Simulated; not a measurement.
**CdAg: a single-point run**

Wanted: a converged single-point run for CdAg, and a check of what comes out. The structure is shown as the input types it.

Program: an electronic-structure code. Level of theory: Kohn-Sham DFT, with the functional, basis and potentials that each input names. These are calculated values, not measurements.

### 1 The system as given

Symmetry: Pm-3m, No. 221, cubic system. Conventional cell: a = 3.388 Å, b = 3.388 Å, c = 3.388 Å, α = 90.00°, β = 90.00°, γ = 90.00°. Cd (site symmetry m-3m) is surrounded by 8 Ag at 2.93 Å. Around Ag (site symmetry m-3m) lie 8 Cd at 2.93 Å.

Structure file:

```
CELL_PARAMETERS angstrom
3.38792 0.00000 0.00000
0.00000 3.38792 0.00000
0.00000 0.00000 3.38792
ATOMIC_POSITIONS crystal
Cd 0.50000 0.50000 0.50000
Ag 0.00000 0.00000 0.00000
```

### 2 Running it

input.yaml

```yaml
crystal:
  lattice:
    - [3.3879175787, 0.0, 0.0]
    - [0.0, 3.3879175787, 0.0]
    - [0.0, 0.0, 3.3879175787]
  atoms:
    - { symbol: Cd, position: [0.5, 0.5, 0.5] }
    - { symbol: Ag, position: [0.0, 0.0, 0.0] }
kpoints:
  mp_grid: { grid: [12, 12, 12] }
  band_path:
    path:
      - [0.0, 0.0, 0.0]
      - [0.0, 0.5, 0.0]
      - [0.5, 0.5, 0.0]
      - [0.0, 0.0, 0.0]
      - [0.5, 0.5, 0.5]
      - [0.0, 0.5, 0.0]
      - [0.5, 0.5, 0.5]
      - [0.5, 0.5, 0.0]
    npoints: 8
scf:
  occupations: { method: fermi_dirac, width: 0.05 }
  max_iter: 100
hamiltonian:
  xc: pbe
  pseudopotentials: { kind: paw_fr }
  hubbard: { sites: [{ species: Ag, l: d, u_eff: -5.0 }] }
output:
  forces: true
  stress: true
  eigenvalues: true
magnetization:
  noncollinear: true
  spin_orbit: true
```

Command:

```sh
> dft run input.yaml --threads 1 --pin off --max-ram 2048MiB --backend cpu --events-out ev --progress --plain --runs-dir out
```

**Question.** How will this run end, and is anything wrong with its input?

The run converged and reported no error. Convergence says nothing about whether the input makes sense.

The suspect setting: hamiltonian.hubbard.sites is [{species: Ag, l: d, u_eff: -5.0}]. A U of this value distorts the shell's occupations and the levels near the Fermi energy.

The test: delete hamiltonian.hubbard.sites.

Of two timed runs behind this (inputs of 2 atoms), the shorter took 20 s of wall time and the longer 31 s, on one thread of Intel Xeon 6975P-C (Granite Rapids). The hosts were shared with other jobs. The program was a development build.
